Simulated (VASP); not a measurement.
# InAs (F-43m) in VASP: single point with PBEsol

Aim: the single point of InAs with PBEsol.

All numbers are computed with VASP 6.6.1; they aren't measurements. Logs are shortened: lines on timing, memory, paths and dates and some standing lists are left out, and cuts for length are marked.

**Measured values to compare with.**

From a printed reference work, data compilation, for a bulk crystal of InAs at 4.2 K: band gap 0.418 eV (direct).

The results are compared with them further down.

## (1) The cell of the first run

It takes space group F-43m (No. 216, cubic). Conventional cell: a = 6.087 Å, b = 6.087 Å, c = 6.087 Å, α = 90.00°, β = 90.00°, γ = 90.00°. In (site symmetry -43m) has 4 As at 2.64 Å within 3.5 Å. Within 3.5 Å of As (site symmetry -43m) lie 4 In at 2.64 Å.

## (2) Single point, PBEsol

Contents of INCAR:

```
PREC     = Accurate       # precision mode
ENCUT    = 500            # plane-wave cutoff, eV
EDIFF    = 1E-6           # SCF threshold, eV
ISMEAR   = 0              # smearing method
SIGMA    = 0.15           # smearing width, eV
LREAL    = F              # projectors in reciprocal space
LASPH    = T              # aspherical terms in the spheres
NELM     = 120            # most SCF steps
ALGO     = Normal         # electronic algorithm
ISIF     = 2              # what is computed and relaxed
LWAVE    = F              # write WAVECAR
LCHARG   = F              # write CHGCAR
GGA      = PS             # functional
NBANDS   = 16             # bands
GGA_COMPAT= F
```

Contents of KPOINTS:

```
regular mesh
0
Gamma
  10 10 10
```

Contents of POSCAR:

```
InAs
1.0
    0.0000000000      3.0437329617      3.0437329617
    3.0437329617      0.0000000000      3.0437329617
    3.0437329617      3.0437329617      0.0000000000
In As
1 1
Direct
    0.0000000000      0.0000000000      0.0000000000
    0.7500000000      0.7500000000      0.7500000000
```

Potentials or basis: VASP PAW PBE potentials, release 64 (In_d, As).

Launch:

```sh
> cat potpaw_PBE.64/In_d/POTCAR potpaw_PBE.64/As/POTCAR > POTCAR
> mpirun -np 1 vasp_std > vasp.out
```

OUTCAR:

```text
PREC = Accurate
   ENCUT = 500
   EDIFF = 1E-6
   ISMEAR = 0
   LREAL = F
   LASPH = T
   NELM = 120
   ISIF = 2
   GGA = PS

 ion  position               nearest neighbor table
   1  0.000  0.000  0.000-   2 2.64   2 2.64   2 2.64   2 2.64
   2  0.750  0.750  0.750-   1 2.64   1 2.64   1 2.64   1 2.64

  LATTYP: Found a face centered cubic cell.
 ALAT       =     6.0874659234

  Lattice vectors:

 A1 = (   0.0000000000,   3.0437329617,   3.0437329617)
 A2 = (   3.0437329617,   0.0000000000,   3.0437329617)
 A3 = (   3.0437329617,   3.0437329617,   0.0000000000)

Analysis of symmetry for initial positions (statically):
=====================================================================
 Subroutine PRICEL returns:
 Original cell was already a primitive cell.

 Routine SETGRP: Setting up the symmetry group for a
 face centered cubic supercell.

 Subroutine GETGRP returns: Found 24 space group operations
 (whereof 24 operations were pure point group operations)
 out of a pool of 48 trial point group operations.

The static configuration has the point symmetry T_d .

Analysis of symmetry for dynamics (positions and initial velocities):
=====================================================================
 Subroutine PRICEL returns:
 Original cell was already a primitive cell.

 Routine SETGRP: Setting up the symmetry group for a
 face centered cubic supercell.

 Subroutine GETGRP returns: Found 24 space group operations
 (whereof 24 operations were pure point group operations)
 out of a pool of 48 trial point group operations.

The dynamic configuration has the point symmetry T_d .

 Subroutine INISYM returns: Found 24 space group operations
 (whereof 24 operations are pure point group operations),
 and found     1 'primitive' translations

----------------------------------------------------------------------------------------

                                     Primitive cell

  volume of cell :      56.3962

  direct lattice vectors                    reciprocal lattice vectors
     0.000000000  3.043732962  3.043732962    -0.164271967  0.164271967  0.164271967
     3.043732962  0.000000000  3.043732962     0.164271967 -0.164271967  0.164271967
     3.043732962  3.043732962  0.000000000     0.164271967  0.164271967 -0.164271967

  length of vectors
     4.304488435  4.304488435  4.304488435     0.284527393  0.284527393  0.284527393

  position of ions in fractional coordinates (direct lattice)
     0.000000000  0.000000000  0.000000000
     0.750000000  0.750000000  0.750000000

  ion indices of the primitive-cell ions
   primitive index   ion index
                 1           1
                 2           2

----------------------------------------------------------------------------------------

 KPOINTS: regular mesh

Automatic generation of k-mesh.
 Grid dimensions read from file:
 generate k-points for:   10   10   10

 Generating k-lattice:

  Cartesian coordinates                     Fractional coordinates (reciprocal lattice)
    -0.016427197  0.016427197  0.016427197     0.100000000  0.000000000  0.000000000
     0.016427197 -0.016427197  0.016427197     0.000000000  0.100000000  0.000000000
     0.016427197  0.016427197 -0.016427197     0.000000000  0.000000000  0.100000000

  Length of vectors
     0.028452739  0.028452739  0.028452739

  Shift w.r.t. Gamma in fractional coordinates (k-lattice)
     0.000000000  0.000000000  0.000000000

 Subroutine IBZKPT returns following result:
 ===========================================

 Found     47 irreducible k-points:

 Following reciprocal coordinates:
            Coordinates               Weight
  0.000000  0.000000  0.000000      1.000000
  0.100000  0.000000  0.000000      8.000000
  0.200000  0.000000  0.000000      8.000000
  0.300000  0.000000  0.000000      8.000000
  0.400000  0.000000  0.000000      8.000000
  0.500000  0.000000  0.000000      4.000000
[... 16 lines left out ...]
  0.300000  0.300000  0.000000      6.000000
  0.400000  0.300000  0.000000     24.000000
 [... further k-points ...]
   k-points           NKPTS =     47   k-points in BZ     NKDIM =     47   number of bands    NBANDS=     16
   number of dos      NEDOS =    301   number of ions     NIONS =      2
   total plane-waves  NPLWV =  32768
   dimension x,y,z NGX =    32 NGY =   32 NGZ =   32
   dimension x,y,z NGXF=    64 NGYF=   64 NGZF=   64
   ions per type =               1   1
   NGX,Y,Z   is equivalent  to a cutoff of  12.36, 12.36, 12.36 a.u.
   NGXF,Y,Z  is equivalent  to a cutoff of  24.72, 24.72, 24.72 a.u.
 SYSTEM =  unknown system
   PREC   = accura    normal or accurate (medium, high low for compatibility)
   ISTART =      0    job   : 0-new  1-cont  2-samecut
   ICHARG =      2    charge: 1-file 2-atom 10-const
   ISPIN  =      1    spin polarized calculation?
   LNONCOLLINEAR =      F non collinear calculations
   LSORBIT =      F    spin-orbit coupling
   LASPH  =      T    aspherical Exc in radial PAW
   ENCUT  =  500.0 eV  36.75 Ry    6.06 a.u.   7.85  7.85  7.85*2*pi/ulx,y,z
   NELM   =    120;   NELMIN=  2; NELMDL= -5     # of ELM steps
   EDIFF  = 0.1E-05   stopping-criterion for ELM
   LREAL  =      F    real-space projection
   EDIFFG = 0.1E-04   stopping-criterion for IOM
   NSW    =      0    number of steps for IOM
   IBRION =     -1    ionic relax: 0-MD 1-quasi-New 2-CG
   NFREE  =      0    steps in history (QN), initial steepest desc. (CG)
   ISIF   =      2    stress and relaxation
   ISYM   =      2    0-nonsym 1-usesym 2-fastsym
   POTIM  = 0.5000    time-step for ionic-motion
   TEBEG  =    0.0;   TEEND  =   0.0 temperature during run
   PSTRESS=    0.0 pullay stress
   NELECT =      18.0000    total number of electrons
   NUPDOWN=      -1.0000    fix difference up-down
   EMIN   =  10.00;   EMAX   =-10.00  energy-range for DOS
   EFERMI =   0.00;   METHOD = LEGACY
   ISMEAR =     0;   SIGMA  =   0.15  broadening in eV -4-tet -1-fermi 0-gaus
   EFERMI_NEDOS =   21; number of points for ismear=-14 and -15
   IALGO  =     38    algorithm
   IMIX   =      4    mixing-type and parameters
     AMIX     =   0.40;   BMIX     =  1.00
     AMIX_MAG =   1.60;   BMIX_MAG =  1.00
  volume/ion in A,a.u.               =      28.20       190.29
  Fermi-wavevector in a.u.,A,eV,Ry     =   1.118791  2.114209 17.030333  1.251694
  Thomas-Fermi vector in A             =   2.255425
   LORBIT       =      0    0 simple, 1 ext, 2 COOP (PROOUT), +10 PAW based schemes
   GGA     = PS    functional components
   LHFCALC =     F    Hartree Fock is set to
   AEXX    =    0.0000 exact exchange contribution
   IVDW    =     0    specifies the selected vdW correction
   LEPSILON=     F    determine dielectric tensor
   LRPA    =     F    only Hartree local field effects (RPA)
 non-spin polarized calculation
 Gauss-broadening in eV      SIGMA  =   0.15
  energy-cutoff  :      500.00
  volume of cell :       56.40
 maximum number of plane-waves:      1459
   NGX = 15   NGY = 15   NGZ = 15

 number of electron      17.9999992 magnetization

 Free energy of the ion-electron system (eV)
  ---------------------------------------------------
  ext. energy  EPLUGINS =         0.00000000
  ---------------------------------------------------
  free energy    TOTEN  =        -8.49004734 eV

  energy without entropy =       -8.48964351  energy(sigma->0) =       -8.48984542

 E-fermi :   4.2669     XC(G=0):  -9.1974

 val. band max:        4.1725037182   @ k =   0.0000   0.0000   0.0000
 cond. band min:       5.0045077419   @ k =   0.5000   0.0000   0.0000
 fundamental gap:      0.8320040236
 Fermi energy:         4.2668840985

 k-point     1 :       0.0000    0.0000    0.0000
  band No.  band energies     occupation
      1     -10.1194      2.00000
      2     -10.1194      2.00000
      3     -10.1194      2.00000
      4      -9.9996      2.00000
      5      -9.9996      2.00000
      6      -7.5896      2.00000
[... 8 lines left out ...]
     15      13.7863      0.00000
     16      13.7863      0.00000

 k-point     2 :       0.1000    0.0000    0.0000
  band No.  band energies     occupation
      1     -10.1319      2.00000
      2     -10.1157      2.00000
      3     -10.1157      2.00000
      4      -9.9997      2.00000
      5      -9.9997      2.00000
      6      -7.4883      2.00000
[... 8 lines left out ...]
     15      13.0612      0.00000
     16      13.0612      0.00000

 k-point     3 :       0.2000    0.0000    0.0000
  band No.  band energies     occupation
      1     -10.1633      2.00000
      2     -10.1068      2.00000
      3     -10.1068      2.00000
      4      -9.9992      2.00000
      5      -9.9992      2.00000
      6      -7.2009      2.00000
[... 8 lines left out ...]
     15      12.6042      0.00000
     16      12.6042      0.00000

 k-point     4 :       0.3000    0.0000    0.0000
  band No.  band energies     occupation
      1     -10.1995      2.00000
      2     -10.0974      2.00000
      3     -10.0974      2.00000
      4      -9.9971      2.00000
      5      -9.9971      2.00000
      6      -6.7831      2.00000
[... 8 lines left out ...]
     15      12.8867      0.00000
     16      12.8867      0.00000
[... 324 lines left out ...]
 k-point    22 :      -0.2000    0.2000    0.0000
  band No.  band energies     occupation
      1     -10.2109      2.00000
      2     -10.0919      2.00000
      3     -10.0893      2.00000
      4     -10.0035      2.00000
      5      -9.9950      2.00000
      6      -6.6410      2.00000
[... 8 lines left out ...]
     15      13.8127      0.00000
     16      14.5723      0.00000

 k-point    23 :       0.3000    0.3000    0.0000
  band No.  band energies     occupation
      1     -10.2416      2.00000
      2     -10.0696      2.00000
      3     -10.0696      2.00000
      4     -10.0220      2.00000
      5      -9.9854      2.00000
      6      -6.5131      2.00000
[... 8 lines left out ...]
     15      14.7142      0.00000
     16      15.8046      0.00000

 k-point    24 :       0.4000    0.3000    0.0000
  band No.  band energies     occupation
      1     -10.2612      2.00000
      2     -10.0626      2.00000
      3     -10.0603      2.00000
      4     -10.0246      2.00000
      5      -9.9832      2.00000
      6      -6.1746      2.00000
[... 8 lines left out ...]
     15      15.1752      0.00000
     16      16.0070      0.00000

 [... further k-points ...]

------------------------ aborting loop because EDIFF is reached ----------------------------------------

  FORCE on cell =-STRESS in cart. coord.  units (eV):
  Direction    XX          YY          ZZ          XY          YZ          ZX
  --------------------------------------------------------------------------------------
  -------------------------------------------------------------------------------------
  Total        0.0280010      0.0280010      0.0280010      0.0000000      0.0000000      0.0000000
  in kB        0.7954896      0.7954896      0.7954896      0.0000000      0.0000000      0.0000000
  external PRESSURE =       0.7954896 kB  Pullay stress =       0.0000000 kB

 VOLUME and BASIS-vectors are now :
 -----------------------------------------------------------------------------
  energy-cutoff  :      500.00
  volume of cell :       56.40
      direct lattice vectors                 reciprocal lattice vectors
     0.000000000  3.043732962  3.043732962    -0.164271967  0.164271967  0.164271967
     3.043732962  0.000000000  3.043732962     0.164271967 -0.164271967  0.164271967
     3.043732962  3.043732962  0.000000000     0.164271967  0.164271967 -0.164271967

 POSITION                                       TOTAL-FORCE (eV/Angst)
 -----------------------------------------------------------------------------------
      0.00000      0.00000      0.00000         0.000000      0.000000      0.000000
      4.56560      4.56560      4.56560        -0.000000     -0.000000     -0.000000
 -----------------------------------------------------------------------------------
    total drift:                                0.000000      0.000000      0.000000

  FREE ENERGIE OF THE ION-ELECTRON SYSTEM (eV)
  ---------------------------------------------------
  free  energy   TOTEN  =        -8.4900473397 eV

  energy  without entropy=       -8.4896435055  energy(sigma->0) =       -8.48984542
```

Wall time 15 s (1 thread of Intel Xeon Platinum 8488C (Sapphire Rapids), shared host); peak memory 0.19 GiB.

What came out:

```
Free energy            : -8.4900 eV
Pressure               : 0.1 GPa
Band gap on the k mesh : zero (filled and empty bands touch)
```

Caveat: semilocal functionals underestimate gaps, and a narrow one can read as zero; the PAW data sets were made with another functional, which shifts forces and pressure a little; spin-orbit coupling is left out, which moves the levels of the heavy elements.

## (3) Against experiment

Step 2. A measured gap of InAs is 0.418 eV (direct; 4.2 K; a printed reference work, data compilation); the calculated 0.00 eV misses it by -0.42 eV. Spin-orbit coupling on As, In is left out. The value is that of PBEsol on a finite k mesh, which can miss the band edges, without temperature or zero-point motion. Semilocal functionals fall short of measured gaps as a rule.

The gap in the log of VASP goes by the Fermi energy; the results here count the filled bands.